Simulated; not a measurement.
Three rocksalt compounds, relaxed with r2SCAN in a plane-wave code. Calculated for a static, non-magnetic cell.

```json
{"compound": "LuAs", "a (Å)": "5.679"}
{"compound": "YAs", "a (Å)": "5.826"}
{"compound": "AgBr", "a (Å)": "5.785"}
```

Question: What is the misfit strain of a coherent LuAs film on AgBr?

Answer: ε∥ = (a_sub − a_film)/a_film = (5.785 − 5.679)/5.679 = +1.87 %: the film is in tension in the plane. At this size it stays coherent only while very thin.

Question: By Vegard's law, which share x of YAs in (LuAs)₁₋ₓ(YAs)ₓ matches the substrate?

Answer: (1 − x) × 5.679 + x × 5.826 = 5.785 gives x = (5.785 − 5.679)/(5.826 − 5.679) = 0.721.

Run times: 12 timed runs behind this took 1.1 to 12 s of wall time each (median 4.1 s), on 2 to 4 threads of Arm Neoverse V2 (where recorded). Some shared hosts; development build.
